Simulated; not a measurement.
Structures of NaHf3: which is lowest?

Plane-wave DFT with scalar-relativistic PAW potentials, cutoff 420 eV, Γ-centred meshes chosen by cell and gap, Gaussian smearing with energies taken to zero width. Every cell was relaxed (cell and atoms) in a run of its own, within the symmetry of its start. Functional: PBE.

Relaxed structures (starts from databases or built by putting these elements on another compound's sites):
A. Pm-3m, 4 atoms in the computed cell, a = 4.494 Å; sites (symmetry × multiplicity) Na m-3m × 1, Hf 4/mm.m × 3; start: built
B. Pm-3n, 8 atoms in the computed cell, a = 5.688 Å; sites (symmetry × multiplicity) Na m-3. × 2, Hf -4m.2 × 6; start: built

**Question.** Rank them by energy. Could pressure change the order?

**Answer.**
| structure | group | E − E(lowest) (meV/atom) | V (Å³/atom) | gap on mesh (eV) |
| --- | --- | --- | --- | --- |
| A | Pm-3m | 0.0 | 22.69 | 0.00 |
| B | Pm-3n | 122 | 23.00 | 0.00 |

A is lowest, 122 meV/atom under B. The lowest is also the densest of these, so pressure wouldn't bring one of the others in at first order. Other structures may lie lower than all of these, and vibrations aren't counted.

Spin-orbit coupling is left out, which matters for the bands of heavy elements.

Run times: of two timed runs behind this (PBE cell relaxation; inputs of 4 to 8 atoms), the shorter needed 49 s of wall time and the longer 2.9 min, on one thread of Arm Neoverse V2. Launch command: `dft run input.yaml --threads 1 --pin off --max-ram 2560MiB --backend cpu --events-out ev --progress --plain --runs-dir out`. The hosts were shared, and the program was a development build.
